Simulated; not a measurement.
## NbH₃: rattling a relaxed structure

It was reached by relaxing an invented guess, and it needn't be the stable form of this composition.

Computed with DFT PBE, scalar-relativistic, plane waves, PAW. Cutoff 420 eV; k points 12×12×10 on the computed 8-atom cell (Γ-centred); Gaussian smearing, width 0.10 eV; no spin polarisation.

The cell below (8 atoms, space group P6_3/mmc (No. 194)) is relaxed within its symmetry.

```yaml
crystal:
  lattice:
    - [4.47238, 0.00000, 0.00000]
    - [-2.23619, 3.87320, 0.00000]
    - [0.00000, 0.00000, 3.18612]
  atoms:
    - { symbol: Nb, position: [0.66667, 0.33333, 0.25000] }
    - { symbol: Nb, position: [0.33333, 0.66667, 0.75000] }
    - { symbol: H, position: [0.82312, 0.17688, 0.75000] }
    - { symbol: H, position: [0.35377, 0.17688, 0.75000] }
    - { symbol: H, position: [0.82312, 0.64623, 0.75000] }
    - { symbol: H, position: [0.17688, 0.82312, 0.25000] }
    - { symbol: H, position: [0.64623, 0.82312, 0.25000] }
    - { symbol: H, position: [0.17688, 0.35377, 0.25000] }
```

For the test it was strained at random (σ = 1.5 % a component), the atoms were moved at random (σ = 0.15 Å), and all was relaxed again on a coarse 6×6×6 mesh (in the run’s order of axes) with 0.20 eV smearing, with no symmetry imposed.

Task: Is the structure stable against such a distortion?

Result: It doesn't return. The energy falls by 88 meV/atom on that mesh, the volume changes by 12.8 %, and the end has space group P6_3/m (No. 176) at a loose tolerance. Relaxed again on a 6×6×10 mesh with 0.10 eV smearing, the new structure lies 82 meV/atom below the first (mesh in the axes of the run's cell; the cell below is made exact in the group named). Space group P6_3/m (No. 176), hexagonal, a = 4.961 Å, c = 2.922 Å. Nb is surrounded by 9 H at 1.98–1.99 Å and 2 Nb at 2.92 Å; around H lie 3 Nb at 1.98–1.99 Å and 8 H at 2.24–2.33 Å.

```cif
data_structure
_symmetry_space_group_name_H-M 'P 1'
_symmetry_Int_Tables_number 1
_cell_length_a 4.9612
_cell_length_b 4.9612
_cell_length_c 2.9219
_cell_angle_alpha 90.000
_cell_angle_beta 90.000
_cell_angle_gamma 120.000
_cell_volume 62.28
loop_
_atom_site_label
_atom_site_type_symbol
_atom_site_fract_x
_atom_site_fract_y
_atom_site_fract_z
_atom_site_occupancy
Nb1 Nb 0.66667 0.33333 0.75000 1
Nb2 Nb 0.33333 0.66667 0.25000 1
H1 H 0.91508 0.29157 0.25000 1
H2 H 0.70843 0.62350 0.25000 1
H3 H 0.37650 0.08492 0.25000 1
H4 H 0.08492 0.70843 0.75000 1
H5 H 0.29157 0.37650 0.75000 1
H6 H 0.62350 0.91508 0.75000 1
```

Wall time of the runs with 8 atoms in the input, where recorded: PBE single point, 2.1 s; PBE cell relaxation (3 runs), 22 s to 4 min each. They ran on one thread of Intel Xeon at 2.7 GHz. Launch command: `dft run input.yaml --threads 1 --pin off --max-ram 2560MiB --backend cpu --events-out ev --progress --plain --runs-dir out`. This isn't a like-for-like benchmark. The hosts were shared, and the program was a development build.
